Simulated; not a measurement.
An input (plane waves, PAW) for GdN (rocksalt structure) that has something wrong with it:

```yaml
crystal:
  lattice:
    - [0.0, 2.4865533676, 2.4865533676]
    - [2.4865533676, 0.0, 2.4865533676]
    - [2.4865533676, 2.4865533676, 0.0]
  atoms:
    - { symbol: Gd, position: [0.5, 0.5, 0.5], spin: 7.0 }
    - { symbol: "N", position: [0.0, 0.0, 0.0] }
basis:
  ecutwfc: 500
  ecutrho_ratio: 4
kpoints:
  mp_grid: { grid: [12, 12, 12] }
hamiltonian:
  xc: r2scan
scf:
  max_iter: 75
output:
  forces: true
  stress: true
magnetization:
  spin_polarized: true
```

Launched as:
```sh
dft run input.yaml --threads 2 --pin off --max-ram 2662MiB --backend cpu --events-out ev --progress --plain --runs-dir out
```

Problem. What is wrong with it?

Solution. No occupation method. Against the sound input: scf.occupations: {"method": "gaussian", "width": 0.05} → null (the cap on iterations is only a precaution).

What the program printed:

```
Error: YAML parse error: `scf.occupations.method` is required: fixed only where the cell keeps a band gap throughout the run, explicit beside scf.occupations.values (under evaluate: without them), else a smearing such as fermi_dirac (scf.occupations.width is optional; its entry in the input reference gives the default)
```

The input was refused before any iteration. Cost: 0.02 s on 2 threads of Arm Neoverse V1 (shared host), peak memory 0.022 GiB. The run before the change (r²SCAN, 500 eV, 12×12×12 mesh) gave:

```tsv
run	P (GPa)	gap on the mesh (eV)	cell moment (μB)	largest force component (eV/Å)
sound	0.1	metal	7.00	0.000
```

The two runs also differ in their start: the sound one had the moments 7.62, 0.00 μB typed, and went on from the state of an earlier run.

The start was a prototype's sites filled with these elements; the Crystallography Open Database holds the compound in this structure.

Of that run: Exchange splits the half-filled 4f shell away from the Fermi level; the metal comes from a small overlap of other bands, which can be the functional's gap error. The run wasn't fully tested for a lower electronic state.
